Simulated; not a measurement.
Method: DFT PBE, scalar-relativistic, plane waves, PAW. All cells share a 420 eV cutoff and Γ-centred k meshes spaced about 0.3 Å⁻¹ or finer (0.25 for metals, 2π included). No spin polarisation in the final relaxations.

Temperature and zero-point effects are left out. All come from trial cells, and lower structures may exist.

Question: Which of these relaxed structures of Be₂ZnO₃ is the lowest in energy?
A. Space group Imm2 (No. 44), orthorhombic, a = 2.839 Å, b = 8.648 Å, c = 4.135 Å. Around Be lie 4 O at 1.65–1.70 Å; Zn has 4 O at 1.97–1.98 Å; around O on a site of symmetry m lie 3 Be at 1.66–1.70 Å and 1 Zn at 1.98 Å; O on a site of symmetry mm2 has 2 Be at 1.65 Å and 2 Zn at 1.97 Å.
B. Space group I-4m2 (No. 119), tetragonal, a = 2.845 Å, c = 12.654 Å. Be is surrounded by 4 O at 1.68–1.69 Å; Zn has 4 O at 1.96 Å; O on a site of symmetry 2mm is surrounded by 2 Be at 1.68 Å and 2 Zn at 1.96 Å; O on a site of symmetry -4m2 is surrounded by 4 Be at 1.69 Å.
C. Space group P3m1 (No. 156), trigonal, a = 2.869 Å, c = 7.257 Å. Be on its first site is surrounded by 1 O at 1.62 Å and 3 O at 1.74 Å; Be on its second site is surrounded by 1 O at 1.60 Å and 3 O at 1.75 Å; around Zn lie 4 O at 1.92–1.97 Å; O on its first site has 1 Be at 1.62 Å and 3 Be at 1.75 Å; 2 more sites not described.
D. Space group Cmc2_1 (No. 36), orthorhombic, a = 8.720 Å, b = 5.012 Å, c = 4.634 Å. Be is surrounded by 4 O at 1.66–1.68 Å; Zn has 4 O at 1.99–2.02 Å; around O on a site of symmetry 1 lie 3 Be at 1.66–1.68 Å and 1 Zn at 1.99 Å; around O on a site of symmetry m lie 2 Be at 1.67 Å and 2 Zn at 2.01–2.02 Å.

Answer: D. It has Be and Zn ordered on wurtzite sites, space group Cmc2_1 (No. 36); the next, A, with Be and Zn ordered on zinc blende sites, space group Imm2 (No. 44), lies 34 meV/atom higher. Counting O atoms around Be and Zn (those within 1.25 times the shortest such distance or 1.15 times the sum of covalent radii), the lowest and the next both have Be 4, Zn 4.

With atoms moved at random, Cmc2_1 and Imm2 came back. Without a clear test, and held by symmetry: I-4m2 and P3m1.

Some candidate types were left out of the draw beforehand, so a known form may be missing.

Cost: 8 of the runs behind this (PBE cell relaxation; inputs of 6 to 12 atoms) took 8.2 to 71 s of wall time each (median 30 s), on one thread of Intel Xeon Platinum 8488C (Sapphire Rapids). Launch command: `dft run input.yaml --threads 1 --pin off --max-ram 2560MiB --backend cpu --events-out ev --progress --plain --runs-dir out`. The hosts were shared, so the times are rough. The program was a development build.
